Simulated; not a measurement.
## AuCu3-type GdPd3

The computed numbers are results of PBE+U (U_eff = 6 eV on Gd 4f), scalar-relativistic (collinear spin) in a plane-wave PAW code at 420 eV, 8×8×8 k-mesh, Gaussian smearing of 0.05 eV; PAW files: the program's generated set soft_2.

```cif
data_structure
_symmetry_space_group_name_H-M 'P 1'
_symmetry_Int_Tables_number 1
_cell_length_a 4.1546
_cell_length_b 4.1546
_cell_length_c 4.1546
_cell_angle_alpha 90.000
_cell_angle_beta 90.000
_cell_angle_gamma 90.000
_cell_volume 71.71
loop_
_atom_site_label
_atom_site_type_symbol
_atom_site_fract_x
_atom_site_fract_y
_atom_site_fract_z
_atom_site_occupancy
Gd1 Gd 0.00000 0.00000 0.00000 1
Pd1 Pd 0.00000 0.50000 0.50000 1
Pd2 Pd 0.50000 0.50000 0.00000 1
Pd3 Pd 0.50000 0.00000 0.50000 1
```

The start was a prototype's sites filled with these elements; the Crystallography Open Database holds the compound in this structure.

Magnetic state: ferromagnetic, site spin moments Gd 7.02 μB.

Path: Γ–X–M–Γ–R–X | R–M, with Γ = (0.000, 0.000, 0.000), X = (0.000, 0.500, 0.000), M = (0.500, 0.500, 0.000), R = (0.500, 0.500, 0.500) in reciprocal vectors of the calculation's cell.

Q: Is it a metal or an insulator, and if it has a gap, where are the band edges on this path?

A: A metal: bands cross the Fermi level.

Levels between -5 and 3 eV from the Fermi level at the path's named points:
| point | spin | below E_F (eV) | above E_F (eV) |
| --- | --- | --- | --- |
| Γ | up | -4.49 -4.49 -4.05 -3.99 -3.99 -3.99 -2.08 -2.08 -2.08 -0.88 -0.88 -0.41 | 0.02 0.02 0.02 |
| Γ | down | -4.40 -4.40 -4.03 -3.95 -3.95 -3.95 -2.07 -2.07 -2.07 -0.89 -0.89 -0.44 -0.01 -0.01 -0.01 |  |
| X | up | -3.86 -3.86 -3.37 -3.30 -3.26 -2.88 -2.58 -2.58 -2.38 -2.38 -1.47 -1.42 -1.42 -1.38 -1.26 -0.73 | 0.02 2.07 2.07 2.68 |
| X | down | -3.78 -3.64 -3.35 -3.33 -3.29 -2.79 -2.59 -2.59 -2.37 -2.37 -1.50 -1.50 -1.48 -1.42 -1.25 -0.78 -0.01 | 2.59 2.59 |
| M | up | -3.06 -3.06 -2.88 -2.81 -2.58 -2.51 -2.40 -2.40 -2.38 -2.38 -2.25 -1.83 -1.57 -1.57 -1.36 -1.14 -0.83 | 2.06 2.06 2.83 2.83 |
| M | down | -3.11 -3.11 -2.91 -2.79 -2.48 -2.45 -2.38 -2.38 -2.31 -2.31 -2.17 -1.86 -1.62 -1.62 -1.53 -1.17 -0.47 | 2.15 2.15 |
| R | up | -4.28 -4.28 -4.28 -3.99 -2.53 -2.53 -2.53 -1.96 -1.96 -1.96 -1.81 -1.81 -0.28 -0.28 -0.28 | 1.04 2.12 2.12 2.12 2.53 2.53 2.53 |
| R | down | -4.22 -4.22 -4.22 -3.90 -2.56 -2.56 -2.56 -1.93 -1.93 -1.93 -1.78 -1.78 -0.32 -0.32 -0.32 | 0.92 2.41 2.41 2.41 2.77 2.77 2.77 |

Run time: 7.7 s on 4 threads of AMD EPYC 9R45 96-Core Processor (Zen 5), on a shared host, peak memory 0.93 GiB.

No spin–orbit coupling, a notable omission for heavy elements. The run wasn't fully tested for a lower electronic state. Site moments are of spin, integrated over atomic spheres. The relaxed cell is 6 % larger in volume than the cell of this structure in the Crystallography Open Database (16.98 Å³/atom, 1984).
